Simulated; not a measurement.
The calculation used DFT PBE, scalar-relativistic, plane waves, PAW. All cells share a 420 eV cutoff and Γ-centred k meshes spaced about 0.3 Å⁻¹ or finer (0.25 for metals, 2π included). No spin polarisation.

Structures of K2In2Ag3, relaxed with PBE:

A. Space group P-6m2 (No. 187), hexagonal, a = 6.862 Å, c = 6.272 Å. K on its first site is surrounded by 6 Ag at 3.52 Å; K on its second site has 6 Ag at 3.45 Å; In is surrounded by 3 Ag at 2.86 Å, 1 In at 3.02 Å and 1 In at 3.25 Å; Ag has 2 Ag at 2.78 Å, 2 In at 2.86 Å and 4 K at 3.45–3.52 Å.

B. Space group P6/mmm (No. 191), hexagonal, a = 5.729 Å, c = 6.416 Å. K is surrounded by 3 K at 3.31 Å, 6 Ag at 3.61 Å and 6 In at 3.73 Å; In has 1 In at 2.96 Å, 6 Ag at 3.22 Å, 1 In at 3.46 Å and 6 K at 3.73 Å; around Ag lie 4 Ag at 2.86 Å, 4 In at 3.22 Å and 4 K at 3.61 Å.

C. Space group P6mm (No. 183), hexagonal, a = 5.615 Å, c = 8.169 Å. K on its first site is surrounded by 6 Ag at 3.31 Å, 6 In at 3.42 Å, 1 K at 3.92 Å and 1 K at 4.25 Å; around K on its second site lie 6 Ag at 3.76 Å, 1 K at 3.92 Å, 1 K at 4.25 Å and 6 In at 4.29 Å; around In lie 3 In at 3.24 Å, 3 Ag at 3.28 Å, 3 K at 3.42 Å and 3 K at 4.29 Å; around Ag lie 4 Ag at 2.81 Å, 2 In at 3.28 Å, 2 K at 3.31 Å and 2 K at 3.76 Å.

With PBE the energies per atom relative to A are: B −35 meV, C +43 meV.

Problem. Does r2SCAN, as single points on these cells at 500 eV, keep the order?

Solution. The order stays B < A < C.

```json
{"cell": "A", "group": "P-6m2", "coarse PBE screen (meV/atom, to 10)": "0", "PBE, fine mesh (meV/atom)": "0", "r2SCAN at the PBE cell (meV/atom)": "0", "r2SCAN pressure (GPa)": "-1.1", "gap PBE (eV)": "0.00", "gap r2SCAN (eV)": "0.00"}
{"cell": "B", "group": "P6/mmm", "coarse PBE screen (meV/atom, to 10)": "0", "PBE, fine mesh (meV/atom)": "-35", "r2SCAN at the PBE cell (meV/atom)": "-61", "r2SCAN pressure (GPa)": "-1.6", "gap PBE (eV)": "0.00", "gap r2SCAN (eV)": "0.00"}
{"cell": "C", "group": "P6mm", "coarse PBE screen (meV/atom, to 10)": "50", "PBE, fine mesh (meV/atom)": "43", "r2SCAN at the PBE cell (meV/atom)": "26", "r2SCAN pressure (GPa)": "-1.3", "gap PBE (eV)": "0.00", "gap r2SCAN (eV)": "0.00"}
```

Energies count from A, gaps are read on the mesh, and pressure is positive in compression.

With atoms moved at random, B came back. A and C had no clear such test and can be saddle points.

Wall time of the runs, where recorded: r2SCAN single point (3 runs, 7 atoms), 41 to 85 s each on one thread; PBE cell relaxation (3 runs, 7 atoms), 60 s to 4.6 min each on one thread; PBE phonon run, 10 min on 3 threads. They ran on Arm Neoverse V1. Launch command of the longest: `dft run input.yaml --threads 3 --pin off --max-ram 7680MiB --backend cpu --events-out ev --progress --plain --runs-dir out`. Each time covers all that its run computed. The hosts were shared with other jobs. The program was a development build.
